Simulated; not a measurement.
The calculation used DFT PBE, scalar-relativistic, plane waves, PAW. Settings: cutoff 420 eV, Γ-centred meshes spaced at most about 0.3 Å⁻¹, and about 0.25 Å⁻¹ or finer for metals (2π included), Gaussian smearing. No spin polarisation in the final relaxations.

Temperature and zero-point effects are left out.

Two relaxed structures of As₂S:

A.

```
As S
1.0
     0.00000    3.86445    3.86445
     3.86445    0.00000    3.86445
     3.86445    3.86445    0.00000
As S
4 2
Direct
  0.12500 0.12500 0.12500
  0.62500 0.12500 0.12500
  0.12500 0.62500 0.12500
  0.12500 0.12500 0.62500
  0.50000 0.50000 0.50000
  0.75000 0.75000 0.75000
```

B.

```
As S
1.0
     4.50597    0.00000    0.00000
    -2.25298    3.90228    0.00000
     0.00000    0.00000    3.19990
As S
2 1
Cartesian
  0.0000 2.6015 1.5999
  2.2530 1.3008 1.5999
  0.0000 0.0000 0.0000
```

**Question.** Which is lower in energy, and by how much?

**Answer.** B is lower, by 233 meV/atom. A has space group Fd-3m (No. 227), 19.2 Å³/atom and no gap on its mesh; B has space group P6/mmm (No. 191), 18.8 Å³/atom and no gap. Counting S atoms around As (those within 1.25 times the shortest such distance or 1.15 times the sum of covalent radii; the shortest distance is added where it is long for a bond), A has As 6 from 3.2 Å and B has As 6 from 3.1 Å. B holds As–As nets (shortest 2.60 Å); in A the shortest As–As distance is 2.73 Å, near bonding range too. Even the lower one lies +0.52 eV/atom against the reference forms of the elements (uncorrected), so neither is stable at this level. In A, As has 6 As at 2.73 Å and 6 S at 3.20 Å; S has 12 As at 3.20 Å and 4 S at 3.35 Å (long contacts). In B, As has 3 As at 2.60 Å, 6 S at 3.05 Å and 2 As at 3.20 Å; S has 12 As at 3.05 Å and 2 S at 3.20 Å. Both come from invented guesses. A third cell relaxed alike, in P2_1, lies 0.45 eV/atom below the lower of the two.

Cells relaxed within their symmetry can be saddle points.

Time and hardware: 3 of the runs behind this (PBE cell relaxation; inputs of 3 to 6 atoms) took 9.2 s to 2.7 min of wall time each, on one thread of AMD EPYC 9R45 (Zen 5). Launch command: `dft run input.yaml --threads 1 --pin off --max-ram 2560MiB --backend cpu --events-out ev --progress --plain --runs-dir out`. The hosts were shared, and the program was a development build.
